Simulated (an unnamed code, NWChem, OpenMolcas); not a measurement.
A small benchmark: dipole moment

6 molecules with halogens; the dipole moment in D, computed less measured. Shapes, held fixed at every level: PBE0-D4/def2-TZVP. No vibrational averaging. Dipoles are compared by magnitude; molecules under 1 D, whose direction can flip, are left out. Programs: unnamed code, NWChem 7.3.0, OpenMolcas 26.06. A level may come from different programs for different species; with the same settings they agree closely. Measured values: NIST CCCBDB.

Levels: A = PBE/6-311+G**; B = PBE0/def2-SVP; C = M06-2X/6-311+G**.

```json
{"molecule": "PF3 (phosphorus trifluoride)", "measured": "1.03", "A": "+0.15", "B": "+0.07", "C": "+0.46"}
{"molecule": "CHCl3 (SMILES ClC(Cl)Cl)", "measured": "1.01", "A": "+0.12", "B": "+0.16", "C": "+0.21"}
{"molecule": "SiH2Cl2 (dichlorosilane (DCS))", "measured": "1.13", "A": "+0.34", "B": "+0.14", "C": "+0.60"}
{"molecule": "SO2F2 (sulfuryl fluoride)", "measured": "1.12", "A": "-0.21", "B": "-0.08", "C": "-0.17"}
{"molecule": "C2H2Cl2 (cis-1,2-Dichloroethene)", "measured": "1.90", "A": "-0.16", "B": "-0.12", "C": "+0.06"}
{"molecule": "C2H4F2 (1,1-difluoroethane)", "measured": "2.27", "A": "+0.01", "B": "-0.13", "C": "+0.21"}
```

**Question.** Sum up the errors.

**Answer.** 
```json
{"level": "PBE/6-311+G**", "kind": "GGA", "mean error": "+0.042", "mean absolute error": "0.165", "worst case": "SiH2Cl2"}
{"level": "PBE0/def2-SVP", "kind": "global hybrid", "mean error": "+0.007", "mean absolute error": "0.117", "worst case": "CHCl3"}
{"level": "M06-2X/6-311+G**", "kind": "global hybrid", "mean error": "+0.228", "mean absolute error": "0.285", "worst case": "SiH2Cl2"}
```

On this set PBE0/def2-SVP has the smallest mean absolute error and M06-2X/6-311+G** the largest. M06-2X/6-311+G** is too high in 5 of 6. The levels differ in basis as well as in method. The set is small.

Run times: PBE0-D4/def2-TZVP vibrational analysis in the unnamed code (4 runs, 4 to 8 atoms), 10 to 87 s each on 2 threads. Each time covers all that its run computed. Some hosts were shared with other jobs. The unnamed code was a development build.
